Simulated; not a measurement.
# Electric field gradients in Ga$_{2}$SbN

All numbers below come from DFT PBE, scalar-relativistic, plane waves, PAW. Plane waves to 420 eV; Γ-centred k mesh 12×12×12; Fermi-Dirac smearing of 0.15 eV. No spin polarisation.

Relaxed structure:
```
CELL_PARAMETERS angstrom
1.85077 1.06854 6.70971
-1.85077 1.06854 6.70971
0.00000 -2.13708 6.70971
ATOMIC_POSITIONS crystal
Ga 0.02703 0.02703 0.02703
Ga 0.47992 0.47992 0.47992
Sb 0.61903 0.61903 0.61903
N 0.12402 0.12402 0.12402
```

The cell was built by swapping an element in a database structure (itself possibly hypothetical) and relaxing; it need not be the stable form of this composition. In a metal these results depend on the k mesh and the smearing. Spin–orbit coupling is left out, which matters for gradients at heavy nuclei.

Problem. Give V_zz (10²¹ V/m²) and the asymmetry η at each distinct site.

Solution.
```
       atom V_zz     η
Ga (atom 1)   -8.13  0.00
Ga (atom 2)    4.46  0.00
Sb (atom 3)  -0.417  0.00
 N (atom 4)   -1.17  0.00
```

Cost: 1 run of about 0.3 core-minutes, on Intel Xeon 6975P-C (Granite Rapids) (shared hosts).